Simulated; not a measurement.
# AlAs (wurtzite type) under strong compression

```xyz
4
Lattice="4.0418 0.0000 0.0000 -2.0209 3.5003 0.0000 0.0000 0.0000 6.6432" Properties=species:S:1:pos:R:3 pbc="T T T"
Al    0.0000    2.3336    0.0048
Al    2.0209    1.1668    3.3264
As    0.0000    2.3336    2.4930
As    2.0209    1.1668    5.8146
```

The cell comes from a relaxation on PAW files under the same functional, begun from a prototype that needn't be the stable phase.

Its volume is scaled, and at each volume shape and atoms are relaxed on PAW files; all methods then take that cell.

All numbers are PBE results (scalar-relativistic) from the program, with a Γ-centred 10×10×5 k mesh, Fermi–Dirac smearing of 0.05 eV, no spin polarisation. Methods: LAPW: all electrons, basis error target 1 meV/atom; PAW: frozen-core files, cutoff 420 eV.

Energies are extrapolated to zero smearing and count from the unscaled cell; pressure is positive in compression; gaps take the mesh and a band path. No temperature or zero-point motion is included.

| V/V0 | V (Å³/atom) | P LAPW (GPa) | ΔE LAPW (eV/atom) | P PAW − LAPW (GPa) | ΔE PAW − LAPW (meV/atom) | gap (eV) | space group | shortest distance (Å) |
| --- | --- | --- | --- | --- | --- | --- | --- | --- |
| 1.00 | 23.50 | -0.02 | 0.000 | 0.01 | 0.0 | 1.69 | P6_3mc | 2.478 |
| 0.94 | 22.09 | 4.71 | 0.020 | 0.03 | 0.2 | – | P6_3mc | 2.428 |
| 0.88 | 20.68 | ? | ? | ? | ? | ? | ? | ? |
| 0.80 | 18.80 | 23.8 | 0.288 | 0.10 | 1.4 | – | P6_3mc | 2.301 |
| 0.72 | 16.92 | 43.4 | 0.674 | 0.15 | 2.9 | – | P6_3mc | 2.223 |
| 0.64 | 15.04 | 73.8 | 1.349 | 0.22 | 5.1 | – | P6_3mc | 2.133 |

Task: Fit the Vinet equation to the LAPW pressures shown (residuals weighted by 1/(|P| + 0.03·Pmax)), and predict the pressure of the withheld row.

Result: The fit gives V0 = 23.49 Å³/atom, B0 = 67.2 GPa and B0′ = 4.28. At 20.68 Å³/atom, x = (V/V0)^(1/3) = 0.9584, and P = 3·B0·(1 − x)/x²·exp[1.5·(B0′ − 1)·(1 − x)] = 11.21 GPa. The run itself gave 11.20 GPa (+0.1 % off) and ΔE = 0.088 eV/atom.

Task: From the table, what is the rise of the enthalpy H = E + pV up to the last row, and how stiff is the crystal between the last two rows?

Result: ΔH = 1.349 eV + (73.8 GPa × 15.04 Å³ + 0.02 GPa × 23.50 Å³) × 0.006242 eV/(GPa·Å³) = 8.28 eV/atom, of which pV makes 84 %. The mean bulk modulus there is −ΔP/Δln V = 258 GPa.

Task: How do the Löwdin populations by LAPW change from the unscaled cell to the last row?

Result: Al 3s 0.93 → 0.75, Al 3p 1.76 → 1.91, As 4s 1.45 → 1.28, As 4p 3.84 → 4.08 electrons an atom. These are projections on the shells that the free atoms fill; 0.11 e a cell lies outside them at the start and 0.13 e at the end.

Time and hardware: 12 timed runs behind this (inputs of 4 atoms) took 3.5 to 42 s of wall time each (median 18 s), on one thread of Intel Xeon 6975P-C (Granite Rapids). Launch command: `dft run input.yaml --threads 1 --pin off --max-ram 3072MiB --backend cpu --events-out ev --progress --plain --runs-dir out`. The hosts were shared, so the times are rough. The program was a development build.
